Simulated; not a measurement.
Input

```yaml
crystal:
  lattice:
    - [3.9701439143, 0.0, 0.0]
    - [-1.9850719572, 3.4382454865, 0.0]
    - [0.0, 0.0, 2.4336982195]
  atoms:
    - { symbol: Co, position: [0.0, 0.0, 0.0], spin: 1.7 }
    - { symbol: Co, position: [0.3333333333, 0.6666666667, 0.5], spin: 1.7 }
    - { symbol: Co, position: [0.6666666667, 0.3333333333, 0.5], spin: 1.7 }
hamiltonian:
  xc: pbe
  pseudopotentials:
    kind: paw
    paw:
      Co: "pseudopotentials/Co.paw"
basis:
  ecutwfc: 420
  fft_grid_basis: typed
kpoints:
  mp_grid: { grid: [9, 9, 13], shift: [0, 0, 0] }
magnetization:
  spin_polarized: true
scf:
  occupations: { method: fermi_dirac, width: 0.05 }
relax:
  max_steps: 60
  f_tol: 0.01
  cell: {}
output:
  write_density: true
  write_potential: true
  elf: true
  volumetric_format: npy
```

Output

```
Engine: dft, x86_64-unknown-linux-gnu
Pseudopotentials: kind: paw
Pseudopotential: Co, paw, valence charge 17, recommended cutoff 420 eV (normal) 
Functional definition: PBE
  parameter kappa = 0.804
  parameter beta = 0.06672455060314922
  exchange = pbe_x(kappa = kappa, mu = beta*pi^2/3)
  correlation = pbe_c(beta = beta)
Crystal: 3 atoms, lattice volume = 33.221 Å³
Basis set: ecut = 420 eV, 669 PW (Γ), exchange–correlation on 54×54×36 points (8 copies of the dense FFT grid, shifted against one another)
Bands: 34, of which v1, the nominal top of the filled ones, is band 26 counted from 1 (25 counted from 0)
Symmetry: 24 space group operations
Space group: P6/mmm (ITA 191), of the structure as read, at distance tolerance 3.2e-5 Å
Magnetic group: BNS 191.233 (UNI 1463), of the structure as read, at distance tolerance 3.2e-5 Å
k-points: 84 of 1053
Non-local potential: Co, projectors of the file, l = 0: 3, l = 1: 2, l = 2: 3, l = 3: 1
PAW form: soft (Blöchl's): semilocal exchange-correlation on the pseudo side does not see the compensation charge
PAW one-centre angular grid: Co, 590 points (default); XC on 64 Gauss nodes
Initial density: superposition of atomic densities (chi_scale 0.1, normalization cell)
Starting moments: Σ|m| = 5.1 μB on 3 of 3 sites
Initial wavefunctions: pseudopotential atomic-orbital guess
Functional: x = pbe(κ = 0.804, μ = 0.2195149727645171), c = pbe(β = 0.06672455060314922)
SCF iter   1: F=—  HF=-15377.010244 eV  |F-HF|=—  |Δ(HF+E_count)|=         —  Δρ=9.83e-2 (↑2.87e-2 ↓9.83e-2)  dr2=3.01e0  dr2_m=4.06e-1  M=4.983 μB ∫|m|=5.145 μB  β_m=0.30  ethr=3.10e-3  ⟨swp⟩=5.6  Hψ=19396  notcnv=0
Mixer restart at iter 1: flushing history
SCF iter   2: F=—  HF=-15376.157836 eV  |F-HF|=—  |Δ(HF+E_count)|=   8.52e-1  Δρ=4.63e-2 (↑2.40e-2 ↓4.63e-2)  dr2=1.95e-1  dr2_m=3.54e-1  M=5.058 μB ∫|m|=5.277 μB  β_m=0.38  ethr=3.10e-3  ⟨swp⟩=2.5  Hψ=9988  notcnv=0  defer=197
SCF iter   3: F=—  HF=-15377.242764 eV  |F-HF|=—  |Δ(HF+E_count)|=         —  Δρ=2.87e-2 (↑2.87e-2 ↓2.27e-2)  dr2=1.58e-2  dr2_m=1.93e-1  M=5.103 μB ∫|m|=5.427 μB  β_m=0.38  ethr=3.82e-4  ⟨swp⟩=2.4  Hψ=8754  notcnv=0  defer=198
Mixer restart at iter 3: flushing history
SCF iter   4: F=—  HF=-15377.715344 eV  |F-HF|=—  |Δ(HF+E_count)|=   4.73e-1  Δρ=2.08e-2 (↑2.08e-2 ↓1.04e-2)  dr2=2.61e-2  dr2_m=7.05e-2  M=5.056 μB ∫|m|=5.425 μB  β_m=0.68  ethr=3.10e-5  ⟨swp⟩=2.0  Hψ=10907  notcnv=0  defer=198
SCF iter   5: F=—  HF=-15378.239847 eV  |F-HF|=—  |Δ(HF+E_count)|=   5.25e-1  Δρ=2.91e-2 (↑1.29e-2 ↓2.91e-2)  dr2=4.37e-1  dr2_m=2.10e-2  M=4.997 μB ∫|m|=5.437 μB  β_m=0.49  ethr=3.10e-5  ⟨swp⟩=3.0  Hψ=13270  notcnv=0  defer=195  recentre
...
SCF converged after 8 iterations
Magnetization: 4.9826 μB (27.9913 up, 23.0087 down)
Absolute magnetization: 5.4498 μB (∫|ρ↑−ρ↓|, with the PAW one-centre terms)
Spin contamination: 0.0848 ħ² per cell (⟨S²⟩ above its minimum at these occupations)
Per-site moments (μB) at R_I (Å): [(1.6918603261014544, 1.0061554976070952), (1.749948910237706, 0.9438175270791149), (1.749948910237706, 0.9438175270791149)]
Free energy (F): -15378.223418 eV
Harris-Foulkes:  -15378.223418 eV  (|F-HF|=9.09e-12)
Internal energy: -15378.209128 eV  (E = F + TS)
E sigma→0 (E₀):  -15378.216273 eV
Entropy (-TS):   -0.014291 eV (-4.764 meV/atom)
Fermi energy:    18.372773 eV
--- Per-component energies (eV) ---
  E_band       = -752.413678
  E_kinetic    = 1360.020633
  E_local      = -8607.393142  (includes V_loc(G=0)·N_el)
  E_nonlocal   = 1363.933346
  E_hartree    = 3606.533122
  E_xc         = -476.488952
  E_vxc        = -614.841115  (∫ρ·V_xc dr)
  E_paw        = -4546.444042  (= ΣΔE_a)
  E_vpaw       = -1467.199433  (= ΣTr[D̂ρ^β])
  E_aug_tail   = 0.000193  (compensation charges beyond the density's cutoff)
  E_ewald      = -8078.370286
  E_smearing   = -0.014291  (= −TS)
  E_closure    = 0.000000  (closes the sum)
  Σ components = -15378.223418   (vs F -15378.223418, Δ=0.00e0)
--- Forces (eV/Å), atoms counted from 1 ---
  atom   1  Co     0.00000000     0.00000000     0.00000000
  atom   2  Co    -0.00000000     0.00000000     0.00000000
  atom   3  Co     0.00000000    -0.00000000     0.00000000
  max |Σ_I F_I| component: 9.25e-18 eV/Å
--- Stress (GPa, compression-positive) ---
       -0.008148       0.000000       0.000000
        0.000000      -0.008148       0.000000
        0.000000       0.000000      -0.005128
  P = ⅓ Tr σ = -0.0071 GPa (-0.071 kbar)
--- Band table (eV; the first three rows and the last of 168) ---
  k-point 0 ↑: bands = ["-77.8661", "-77.7867", "-77.6326", "-41.2124", "-41.2124", "-41.0190", "-41.0027", "-41.0027", "-40.9613", "-40.8387", "-40.8387", "-40.7756", "9.3626", "13.6589", "14.8918", "14.8918", "14.9368", "14.9368", "15.1400", "15.5354", "15.9720", "15.9720", "16.2336", "16.2336", "16.4438", "16.4438", "17.6033", "17.6033", "24.6135", "24.6135", "24.6158", "24.6158", "27.1143", "27.1778"]
  k-point 1 ↑: bands = ["-77.8646", "-77.7854", "-77.6314", "-41.2111", "-41.2111", "-41.0308", "-40.9996", "-40.9996", "-40.9725", "-40.8396", "-40.8396", "-40.7877", "9.5247", "13.7515", "14.8002", "14.8002", "14.8749", "14.8749", "15.2858", "15.6314", "15.8618", "15.8618", "16.4020", "16.4020", "16.4262", "16.4262", "17.5795", "17.5795", "24.7669", "24.7669", "24.7907", "24.7907", "27.1602", "27.2086"]
  k-point 2 ↑: bands = ["-77.8605", "-77.7819", "-77.6281", "-41.2075", "-41.2075", "-41.0633", "-41.0035", "-40.9909", "-40.9909", "-40.8424", "-40.8424", "-40.8210", "9.9995", "14.0029", "14.5522", "14.5522", "14.7113", "14.7113", "15.7026", "15.7738", "15.7738", "15.9155", "16.3604", "16.3604", "16.6503", "16.6503", "17.5326", "17.5326", "25.2047", "25.2047", "25.3019", "25.3019", "27.2619", "27.3004"]
  k-point 83 ↓: bands = ["-75.6637", "-75.6637", "-75.5543", "-39.1975", "-39.0866", "-39.0866", "-38.9968", "-38.9968", "-38.9713", "-38.8372", "-38.8372", "-38.8262", "14.3294", "15.3039", "15.3039", "15.6751", "15.8286", "15.8286", "17.0738", "17.0738", "17.6462", "17.6462", "18.4448", "19.3993", "19.6131", "19.6760", "19.6760", "20.0058", "22.4745", "22.4745", "25.5792", "25.5792", "26.5975", "33.9127"]
--- Relaxed structure (3 steps of the walk, 3 accepted, 1 SCFs on fresh bases) ---
  F+E_penalty+E_count = -15378.22341849 eV   max|allowed force component| = 5.243e-17 eV/Å   (the final SCF, on the basis selected at the relaxed cell)
  cell:  # Å, volume = 33.1758 Å³
    - [3.9630058423637387, 2.8815581626405188e-11, 0.0]
    - [-1.9815029212068245, 3.432063734818738, 0.0]
    - [0.0, 0.0, 2.439164842683867]
  atoms:
    - { symbol: Co, position: [-2.0812964041134288e-36, -4.667908753559068e-36, 0.0] }
    - { symbol: Co, position: [0.3333333333333333, 0.6666666666666664, 0.4999999999999999] }
    - { symbol: Co, position: [0.6666666666666666, 0.33333333333333326, 0.4999999999999999] }
```

Command:

```sh
dft run input.yaml --threads 1 --pin off --max-ram 3584MiB --backend cpu --events-out ev --progress --plain --runs-dir out
```

On 1 thread of Intel(R) Xeon(R) Platinum 8259CL CPU @ 2.50GHz (Skylake/Cascade Lake) (shared host) this took about 77 s of wall time and 71 s of CPU time.
